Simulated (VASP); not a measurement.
# SrTe16Pb15 (Im-3m) in VASP: a series of runs, part 2 of 2

VASP 6.6.1.

**3. Relaxation of cell and atoms, PBEsol**

This run uses another cell than the first one, of 33.68 Å³/atom, 0.991 times its volume.

Contents of INCAR:

```
  ALGO = Normal
  EDIFF = 1E-7
  EDIFFG = -0.005
  ENCUT = 600
  GGA = PS
  IBRION = 2
  ISIF = 3
  ISMEAR = 0
  KPAR = 8
  LASPH = T
  LCHARG = F
  LREAL = Auto
  LWAVE = F
  NELM = 80
  NSW = 90
  PREC = Accurate
  SIGMA = 0.03
```

Contents of KPOINTS:

```
k-points
0
Gamma
  4 4 4
```

Contents of POSCAR:

```
SrTe16Pb15                              
1.0
   -6.4590890111      6.4590890111     -6.4590890111
    6.4590890111      6.4590890111      6.4590890111
    6.4590890111     -6.4590890111     -6.4590890111
  Te              Sr              Pb            
    16     1    15
Direct
     0.2500000000000000    0.5000000000000000    0.7500000000000000
     0.9974153270360802    0.7474153270360802    0.7500000000000000
     0.5000000000000000    0.5000000000000000    0.5000000000000000
     0.7500000000000000    0.0000000000000000    0.7500000000000000
     0.2500000000000000    0.7474153270360802    0.4974153270360801
     0.5025846729639198    0.2525846729639199    0.7500000000000000
     0.9974153270360802    0.0000000000000000    0.4974153270360801
     0.7500000000000000    0.5000000000000000    0.2500000000000000
     0.5000000000000000    0.7500000000000000    0.2500000000000000
     0.7500000000000000    0.2500000000000000    0.5000000000000000
     0.0000000000000000    0.5000000000000000    0.0000000000000000
     0.2500000000000000    0.0000000000000000    0.2500000000000000
     0.0000000000000000    0.2500000000000000    0.2500000000000000
     0.7500000000000000    0.7500000000000000    0.0000000000000000
     0.5025846729639198    0.0000000000000000    0.0025846729639199
     0.2500000000000000    0.2525846729639199    0.0025846729639199
     0.2500000000000000    0.0000000000000000    0.7500000000000000
     0.9999182613001284    0.2500817386998717    0.7500000000000000
     0.5000817386998716    0.0000000000000000    0.4999182613001283
     0.7500000000000000    0.5000000000000000    0.7500000000000000
     0.2500000000000000    0.2500817386998717    0.4999182613001283
     0.5000817386998716    0.7499182613001284    0.7500000000000000
     0.9999182613001284    0.4998365226002568    0.4999182613001283
     0.7500000000000000    0.0000000000000000    0.2500000000000000
     0.5000817386998716    0.2500817386998717    0.2501634773997432
     0.7498365226002567    0.7499182613001284    0.4999182613001283
     0.9999182613001284    0.0000000000000000    0.0000817386998716
     0.2500000000000000    0.5000000000000000    0.2500000000000000
     0.9999182613001284    0.7499182613001284    0.2498365226002568
     0.7501634773997433    0.2500817386998717    0.0000817386998716
     0.5000817386998716    0.5001634773997433    0.0000817386998716
     0.2500000000000000    0.7499182613001284    0.0000817386998716
```

Potentials or basis: VASP PAW PBE potentials, release 64 (Te, Sr_sv, Pb_d).

On the command line:

```bash
$ cat potpaw_PBE.64/Te/POTCAR potpaw_PBE.64/Sr_sv/POTCAR potpaw_PBE.64/Pb_d/POTCAR > POTCAR
$ mpirun -np 8 vasp_std > vasp.out
```

OUTCAR:

```text
EDIFF = 1E-7
   EDIFFG = -0.005
   ENCUT = 600
   GGA = PS
   IBRION = 2
   ISIF = 3
   ISMEAR = 0
   LASPH = T
   LREAL = Auto
   NELM = 80
   NSW = 90
   PREC = Accurate

 ion  position               nearest neighbor table
   1  0.250  0.500  0.750-  23 3.23  31 3.23  22 3.23  18 3.23  21 3.23  32 3.23
   2  0.997  0.747  0.750-  20 3.20  27 3.23  32 3.23  23 3.23  26 3.23  17 3.26
   3  0.500  0.500  0.500-  25 3.23  26 3.23  21 3.23  22 3.23  20 3.23  28 3.23
   4  0.750  0.000  0.750-  26 3.23  30 3.23  22 3.23  18 3.23  27 3.23  19 3.23
   5  0.250  0.747  0.497-  28 3.20  22 3.23  19 3.23  23 3.23  29 3.23  17 3.26
   6  0.503  0.253  0.750-  20 3.20  19 3.23  21 3.23  30 3.23  31 3.23  17 3.26
[... 8 lines left out ...]
  15  0.503  0.000  0.003-  24 3.20  22 3.23  32 3.23  30 3.23  25 3.23  17 3.26
  16  0.250  0.253  0.003-  28 3.20  27 3.23  18 3.23  25 3.23  31 3.23  17 3.26
  17  0.250  0.000  0.750-   2 3.26   5 3.26   6 3.26   7 3.26  15 3.26  16 3.26  18 4.57  19 4.57
                            21 4.57  22 4.57  27 4.57  32 4.57  30 4.57  31 4.57  25 4.57  29 4.57
  18  1.000  0.250  0.750-  10 3.23  11 3.23   1 3.23   4 3.23   7 3.23  16 3.23  17 4.57
  19  0.500  0.000  0.500-   9 3.23  10 3.23   4 3.23  12 3.23   6 3.23   5 3.23  17 4.57
  20  0.750  0.500  0.750-   2 3.20   6 3.20   3 3.23  10 3.23  11 3.23  14 3.23
  21  0.250  0.250  0.500-   3 3.23  13 3.23  12 3.23   1 3.23   6 3.23   7 3.23  17 4.57
  22  0.500  0.750  0.750-   3 3.23  14 3.23   4 3.23   1 3.23   5 3.23  15 3.23  17 4.57
  23  1.000  0.500  0.500-  10 3.23  13 3.23   1 3.23   8 3.23   5 3.23   2 3.23  17 4.57
  24  0.750  0.000  0.250-   7 3.20  15 3.20  10 3.23  13 3.23  14 3.23   9 3.23
  25  0.500  0.250  0.250-   3 3.23  10 3.23  12 3.23   8 3.23  15 3.23  16 3.23  17 4.57
  26  0.750  0.750  0.500-   3 3.23   9 3.23   4 3.23   8 3.23   2 3.23   7 3.23  17 4.57
  27  1.000  0.000  0.000-  13 3.23  14 3.23   4 3.23  12 3.23   2 3.23  16 3.23  17 4.57
  28  0.250  0.500  0.250-   5 3.20  16 3.20   9 3.23  11 3.23  13 3.23   3 3.23
  29  1.000  0.750  0.250-  11 3.23  14 3.23  12 3.23   8 3.23   5 3.23   7 3.23  17 4.57
  30  0.750  0.250  0.000-  11 3.23  13 3.23   4 3.23   8 3.23   6 3.23  15 3.23  17 4.57
  31  0.500  0.500  0.000-   9 3.23  14 3.23   1 3.23   8 3.23   6 3.23  16 3.23  17 4.57
  32  0.250  0.750  0.000-   9 3.23  11 3.23   1 3.23  12 3.23   2 3.23  15 3.23  17 4.57

  LATTYP: Found a body centered cubic cell.
 ALAT       =    12.9181780222

  Lattice vectors:

 A1 = (  -6.4590890111,   6.4590890111,  -6.4590890111)
 A2 = (   6.4590890111,   6.4590890111,   6.4590890111)
 A3 = (   6.4590890111,  -6.4590890111,  -6.4590890111)

Analysis of symmetry for initial positions (statically):
=====================================================================
 Subroutine PRICEL returns:
 Original cell was already a primitive cell.

 Routine SETGRP: Setting up the symmetry group for a
 body centered cubic supercell.

 Subroutine GETGRP returns: Found 48 space group operations
 (whereof  4 operations were pure point group operations)
 out of a pool of 48 trial point group operations.

The static configuration has the point symmetry C_2v.
 The point group associated with its full space group is O_h .

Analysis of symmetry for dynamics (positions and initial velocities):
=====================================================================
 Subroutine PRICEL returns:
 Original cell was already a primitive cell.

 Routine SETGRP: Setting up the symmetry group for a
 body centered cubic supercell.

 Subroutine GETGRP returns: Found 48 space group operations
 (whereof  4 operations were pure point group operations)
 out of a pool of 48 trial point group operations.
[... 147 lines left out ...]
   EDIFFG = -.5E-02   stopping-criterion for IOM
   NSW    =     90    number of steps for IOM
   IBRION =      2    ionic relax: 0-MD 1-quasi-New 2-CG
   NFREE  =      1    steps in history (QN), initial steepest desc. (CG)
   ISIF   =      3    stress and relaxation
   ISYM   =      2    0-nonsym 1-usesym 2-fastsym
   POTIM  = 0.5000    time-step for ionic-motion
   TEBEG  =    0.0;   TEEND  =   0.0 temperature during run
   PSTRESS=    0.0 pullay stress
   NELECT =     316.0000    total number of electrons
   NUPDOWN=      -1.0000    fix difference up-down
   EMIN   =  10.00;   EMAX   =-10.00  energy-range for DOS
   EFERMI =   0.00;   METHOD = LEGACY
   ISMEAR =     0;   SIGMA  =   0.03  broadening in eV -4-tet -1-fermi 0-gaus
   EFERMI_NEDOS =   21; number of points for ismear=-14 and -15
   IALGO  =     38    algorithm
   IMIX   =      4    mixing-type and parameters
     AMIX     =   0.40;   BMIX     =  1.00
     AMIX_MAG =   1.60;   BMIX_MAG =  1.00
  volume/ion in A,a.u.               =      33.68       227.31
  Fermi-wavevector in a.u.,A,eV,Ry     =   1.087542  2.055156 16.092250  1.182747
  Thomas-Fermi vector in A             =   2.223703
   LORBIT       =      0    0 simple, 1 ext, 2 COOP (PROOUT), +10 PAW based schemes
   GGA     = PS    functional components
   LHFCALC =     F    Hartree Fock is set to
   AEXX    =    0.0000 exact exchange contribution
   IVDW    =     0    specifies the selected vdW correction
   LEPSILON=     F    determine dielectric tensor
   LRPA    =     F    only Hartree local field effects (RPA)
 conjugate gradient relaxation of ions
 non-spin polarized calculation
 Gauss-broadening in eV      SIGMA  =   0.03
  energy-cutoff  :      600.00
  volume of cell :     1077.89
 maximum number of plane-waves:     36086
 NGX is ok and might be reduce to    90
   NGX = 45   NGY = 45   NGZ = 45

--------------------------------------- Ionic step        1  -------------------------------------------

 number of electron     315.9999946 magnetization

 Free energy of the ion-electron system (eV)
  ---------------------------------------------------
  ext. energy  EPLUGINS =         0.00000000
  ---------------------------------------------------
  free energy    TOTEN  =      -132.60147975 eV

  energy without entropy =     -132.60147975  energy(sigma->0) =     -132.60147975

------------------------ aborting loop because EDIFF is reached ----------------------------------------

  FORCE on cell =-STRESS in cart. coord.  units (eV):
  Direction    XX          YY          ZZ          XY          YZ          ZX
  --------------------------------------------------------------------------------------
  -------------------------------------------------------------------------------------
  Total       -0.0893449     -0.0893449     -0.0893449     -0.0000000     -0.0000000      0.0000000
  in kB       -0.1328026     -0.1328026     -0.1328026     -0.0000000     -0.0000000      0.0000000
  external PRESSURE =      -0.1328026 kB  Pullay stress =       0.0000000 kB
[... 179 lines left out ...]
  FREE ENERGIE OF THE ION-ELECTRON SYSTEM (eV)
  ---------------------------------------------------
  free  energy   TOTEN  =      -132.6015297966 eV

  energy  without entropy=     -132.6015297966  energy(sigma->0) =     -132.60152980

[... ionic steps 4 to 8 ...]

--------------------------------------- Ionic step        9  -------------------------------------------

 number of electron     315.9999947 magnetization

------------------------ aborting loop because EDIFF is reached ----------------------------------------
[... 127 lines left out ...]
--------------------------------------- Ionic step       11  -------------------------------------------

 number of electron     315.9999947 magnetization

 Free energy of the ion-electron system (eV)
  ---------------------------------------------------
  ext. energy  EPLUGINS =         0.00000000
  ---------------------------------------------------
  free energy    TOTEN  =      -132.60163460 eV

  energy without entropy =     -132.60163460  energy(sigma->0) =     -132.60163460

 E-fermi :   5.4981     XC(G=0):  -9.4483

 val. band max:        5.3377885932   @ k =   0.5000   0.5000   0.5000
 cond. band min:       6.0354569431   @ k =   0.5000   0.5000   0.5000
 fundamental gap:      0.6976683499
 Fermi energy:         5.4980704261

 k-point     1 :       0.0000    0.0000    0.0000
  band No.  band energies     occupation
      1     -29.5440      2.00000
      2     -11.6427      2.00000
      3     -11.6427      2.00000
      4     -11.6427      2.00000
      5     -11.3195      2.00000
      6     -11.3087      2.00000
[... 1373 lines left out ...]
    169       6.8239      0.00000
    170       6.8239      0.00000
 [bands above 170 left out]

------------------------ aborting loop because EDIFF is reached ----------------------------------------

  FORCE on cell =-STRESS in cart. coord.  units (eV):
  Direction    XX          YY          ZZ          XY          YZ          ZX
  --------------------------------------------------------------------------------------
  -------------------------------------------------------------------------------------
  Total       -0.0722336     -0.0722336     -0.0722336     -0.0000000     -0.0000000     -0.0000000
  in kB       -0.1073561     -0.1073561     -0.1073561     -0.0000000     -0.0000000     -0.0000000
  external PRESSURE =      -0.1073561 kB  Pullay stress =       0.0000000 kB
[... 47 lines left out ...]
  FREE ENERGIE OF THE ION-ELECTRON SYSTEM (eV)
  ---------------------------------------------------
  free  energy   TOTEN  =      -132.6016345970 eV

  energy  without entropy=     -132.6016345970  energy(sigma->0) =     -132.60163460

 reached required accuracy - stopping structural energy minimisation
```

It took 1.9 h on 8 MPI ranks of Intel Xeon Platinum 8375C at 2.90GHz (Ice Lake), shared host; peak memory 2.5 GiB.

Results:

| Item | Value |
| --- | --- |
| Free energy | -132.6016 eV |
| Relaxed volume | 33.69 Å³/atom |
| Relaxed cell | a = 11.188 Å, b = 11.188 Å, c = 11.188 Å, α = 109.47°, β = 109.47°, γ = 109.47° |
| Space group after relaxing (to 0.05 Å) | Im-3m (No. 229) |
| Energy gained by relaxing | 0.0 meV/atom |
| Ionic steps | 11 |
| Pressure after relaxing | 0.0 GPa |
| Largest force after relaxing | 0.005 eV/Å |
| Band gap on the k mesh | 0.70 eV, direct |

Forces on the atoms (eV/Å):
```
Te   0.000  0.000  0.000
Te   0.000  0.005  0.000
Te   0.000  0.000  0.000
Te   0.000  0.000  0.000
Te   0.005  0.000  0.000
Te   0.000 -0.005  0.000
Te   0.000  0.000 -0.005
Te   0.000  0.000  0.000
Te   0.000  0.000  0.000
Te   0.000  0.000  0.000
Te   0.000  0.000  0.000
Te   0.000  0.000  0.000
Te   0.000  0.000  0.000
Te   0.000  0.000  0.000
Te   0.000  0.000  0.005
Te  -0.005  0.000  0.000
Sr   0.000  0.000  0.000
Pb   0.000  0.000  0.000
Pb   0.000  0.000  0.000
Pb   0.000  0.000  0.000
Pb   0.000  0.000  0.000
Pb   0.000  0.000  0.000
Pb   0.000  0.000  0.000
Pb   0.000  0.000  0.000
Pb   0.000  0.000  0.000
Pb   0.000  0.000  0.000
Pb   0.000  0.000  0.000
Pb   0.000  0.000  0.000
Pb   0.000  0.000  0.000
Pb   0.000  0.000  0.000
Pb   0.000  0.000  0.000
Pb   0.000  0.000  0.000
```

The path:
```tsv
step	energy change (eV)	largest force (eV/Å)	pressure (GPa)	volume (Å³)
1	0.0000	0.0103	-0.01	1077.89
2	0.0000	0.0085	0.01	1077.45
3	-0.0001	0.0072	0.01	1077.32
4	-0.0001	0.0050	0.02	1077.42
5	-0.0001	0.0090	0.01	1077.68
6	-0.0001	0.0097	0.01	1077.58
7	-0.0001	0.0055	0.00	1077.97
8	-0.0002	0.0058	0.00	1077.76
9	-0.0002	0.0058	0.00	1077.74
10	-0.0002	0.0059	0.01	1077.66
11	-0.0002	0.0047	-0.01	1078.01
```

Final structure:
```
Te Sr Pb
1.0
    -6.45933    6.45933   -6.45933
     6.45933    6.45933    6.45933
     6.45933   -6.45933   -6.45933
Te Sr Pb
16 1 15
Direct
  0.25000 0.50000 0.75000
  0.99741 0.74741 0.75000
  0.50000 0.50000 0.50000
  0.75000 0.00000 0.75000
  0.25000 0.74741 0.49741
  0.50259 0.25259 0.75000
  0.99741 0.00000 0.49741
  0.75000 0.50000 0.25000
  0.50000 0.75000 0.25000
  0.75000 0.25000 0.50000
  0.00000 0.50000 0.00000
  0.25000 0.00000 0.25000
  0.00000 0.25000 0.25000
  0.75000 0.75000 0.00000
  0.50259 0.00000 0.00259
  0.25000 0.25259 0.00259
  0.25000 0.00000 0.75000
  0.99980 0.25020 0.75000
  0.50020 0.00000 0.49980
  0.75000 0.50000 0.75000
  0.25000 0.25020 0.49980
  0.50020 0.74980 0.75000
  0.99980 0.49959 0.49980
  0.75000 0.00000 0.25000
  0.50020 0.25020 0.25041
  0.74959 0.74980 0.49980
  0.99980 0.00000 0.00020
  0.25000 0.50000 0.25000
  0.99980 0.74980 0.24959
  0.75041 0.25020 0.00020
  0.50020 0.50041 0.00020
  0.25000 0.74980 0.00020
```

Caveat: the PAW data sets were made with another functional, which shifts forces and pressure a little; spin-orbit coupling is left out, which as a rule narrows the gap of such compounds by several tenths of an eV. A k mesh can miss the band edges.
